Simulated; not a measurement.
Input

```yaml
crystal:
  lattice:
    - [-2.2964660965, 2.6637506252, 1.3622088616]
    - [2.6637506252, -2.2964660965, 1.3622088616]
    - [2.548820626, 2.548820626, -0.6895265747]
  atoms:
    - { symbol: Pt, position: [0.0134122132, 0.9865877868, 1.0] }
    - { symbol: Pt, position: [0.7365877868, 0.2634122132, 0.5] }
hamiltonian:
  xc: blyp
  pseudopotentials:
    kind: paw
    paw:
      Pt: "pseudopotentials/Pt.paw"
basis:
  ecutwfc: 420
  fft_grid_basis: typed
kpoints:
  mp_grid: { grid: [14, 14, 10], shift: [0, 0, 0] }
magnetization:
  spin_polarized: false
scf:
  occupations: { method: fermi_dirac, width: 0.1 }
  lower_state_search: "off"
output:
  stress: true
  write_density: true
  write_potential: true
  elf: true
  volumetric_format: npy
```

Output

```
Engine: dft, x86_64-unknown-linux-gnu
Pseudopotentials: kind: paw
Pseudopotential: Pt, paw, valence charge 18, recommended cutoff 420 eV (normal) 
Functional definition: BLYP
  parameter beta = 0.0042
  parameter a = 0.04918
  parameter b = 0.132
  parameter c = 0.2533
  parameter d = 0.349
  exchange = b88_x(beta = beta)
  correlation = lyp_c(a = a, b = b, c = c, d = d)
Crystal: 2 atoms, lattice volume = 35.700 Å³
Basis set: ecut = 420 eV, 683 PW (Γ), exchange–correlation on 54×54×50 points (8 copies of the dense FFT grid, shifted against one another)
Bands: 22, of which v1, the nominal top of the filled ones, is band 18 counted from 1 (17 counted from 0)
Symmetry: 4 space group operations
Space group: C2/c (ITA 15), of the structure as read, at distance tolerance 3.3e-5 Å
k-points: 534 of 1960
Non-local potential: Pt, projectors of the file, l = 0: 3, l = 1: 2, l = 2: 2, l = 3: 1
PAW form: soft (Blöchl's): semilocal exchange-correlation on the pseudo side does not see the compensation charge
PAW frozen core: Pt, regenerated for the run's functional, and the local potential with it (the file was generated under x = pbe(κ = 0.804, μ = 0.2195149727645171), c = pbe(β = 0.06672455060314922))
PAW one-centre angular grid: Pt, 590 points (default); XC on 64 Gauss nodes
Initial density: superposition of atomic densities (neutral atoms: chi_scale 0, normalization atom), corrected by the library's trained network
Initial wavefunctions: pseudopotential atomic-orbital guess
Functional: x = b88, c = lyp
SCF iter   1: F=—  HF=-25098.090052 eV  |F-HF|=—  |Δ(HF+E_count)|=         —  Δρ=1.16e-2  dr2=3.56e-2  ethr=1.77e-3  ⟨swp⟩=5.0  Hψ=44590  notcnv=0
SCF iter   2: F=—  HF=-25098.087915 eV  |F-HF|=—  |Δ(HF+E_count)|=   2.14e-3  Δρ=6.73e-3  dr2=1.25e-2  ethr=9.89e-5  ⟨swp⟩=1.0  Hψ=16022  notcnv=0
SCF iter   3: F=—  HF=-25098.086389 eV  |F-HF|=—  |Δ(HF+E_count)|=   1.53e-3  Δρ=1.15e-3  dr2=3.90e-4  ethr=3.46e-5  ⟨swp⟩=2.0  Hψ=16212  notcnv=0
SCF iter   4: F=—  HF=-25098.086479 eV  |F-HF|=—  |Δ(HF+E_count)|=   9.02e-5  Δρ=2.47e-4  dr2=2.00e-5  ethr=1.08e-6  ⟨swp⟩=2.4  Hψ=15744  notcnv=0
SCF iter   5: F=—  HF=-25098.086490 eV  |F-HF|=—  |Δ(HF+E_count)|=   1.07e-5  Δρ=5.93e-5  dr2=1.04e-6  ethr=5.55e-8  ⟨swp⟩=2.0  Hψ=16618  notcnv=0
SCF iter   6: F=-25098.086491 eV  HF=-25098.086491 eV  |F-HF|=2.83e-8  |Δ(HF+E_count)|=   5.61e-7  Δρ=1.37e-5  dr2=5.97e-8  ethr=2.78e-10  ⟨swp⟩=9.0  Hψ=81156  notcnv=0
SCF 1 converged in 6 iterations: F = -25098.086491 eV  dr2 = 5.97e-8
SCF converged after 6 iterations
Free energy (F): -25098.086491 eV
Harris-Foulkes:  -25098.086491 eV  (|F-HF|=2.83e-8)
Internal energy: -25098.005170 eV  (E = F + TS)
E sigma→0 (E₀):  -25098.045831 eV
Entropy (-TS):   -0.081320 eV (-40.660 meV/atom)
Fermi energy:    19.251749 eV
--- Per-component energies (eV) ---
  E_band       = -390.462763
  E_kinetic    = 1273.374971
  E_local      = -3475.948920  (includes V_loc(G=0)·N_el)
  E_nonlocal   = 396.675725
  E_hartree    = 1291.435191
  E_xc         = -514.934751
  E_vxc        = -593.300137  (∫ρ·V_xc dr)
  E_paw        = -18967.755364  (= ΣΔE_a)
  E_vpaw       = -574.129829  (= ΣTr[D̂ρ^β])
  E_aug_tail   = 0.000359  (compensation charges beyond the density's cutoff)
  E_ewald      = -5101.131306
  E_core_change = 0.278925  (= ΣΔE_core)
  E_smearing   = -0.081320  (= −TS)
  E_closure    = 0.000000  (closes the sum)
  Σ components = -25098.086491   (vs F -25098.086491, Δ=0.00e0)
--- Stress (GPa, compression-positive) ---
       -0.179446       0.030815       0.023375
        0.030815      -0.179446       0.023375
        0.023375       0.023375      -0.097770
  P = ⅓ Tr σ = -0.1522 GPa (-1.522 kbar)
--- Band table (eV; the first three rows and the last of 534) ---
  k-point 0: bands = ["-78.9847", "-78.9450", "-33.2924", "-33.2390", "-33.1026", "-33.0485", "-32.9574", "-32.9418", "10.7188", "13.6413", "14.2248", "14.3164", "15.2413", "17.4759", "17.6206", "17.8428", "18.4516", "19.0097", "20.0747", "23.8417", "25.2360", "28.6946"]
  k-point 1: bands = ["-78.9837", "-78.9460", "-33.2851", "-33.2318", "-33.1013", "-33.0498", "-32.9665", "-32.9491", "10.8659", "13.7216", "14.0212", "14.6400", "15.2133", "17.1835", "17.4136", "18.1720", "18.6595", "18.8217", "19.9032", "22.9186", "25.6213", "29.6139"]
  k-point 2: bands = ["-78.9808", "-78.9488", "-33.2636", "-33.2110", "-33.0973", "-33.0536", "-32.9926", "-32.9704", "11.2949", "13.8131", "14.0292", "15.1137", "15.1304", "16.8329", "17.0599", "18.3536", "18.6248", "19.0105", "19.4623", "21.1817", "26.6085", "31.0783"]
  k-point 533: bands = ["-78.9646", "-78.9646", "-33.3106", "-33.3106", "-33.0760", "-33.0760", "-32.9188", "-32.9188", "13.2277", "13.2277", "15.2350", "15.2350", "17.4199", "17.4199", "17.4928", "17.4928", "18.3629", "18.3629", "19.0560", "19.0560", "23.3593", "23.3593"]
```

Time and hardware: the BLYP equation of state behind this (2 atoms in its input) needed 10 s of wall time on 2 threads (processor not recorded). The program was a development build.
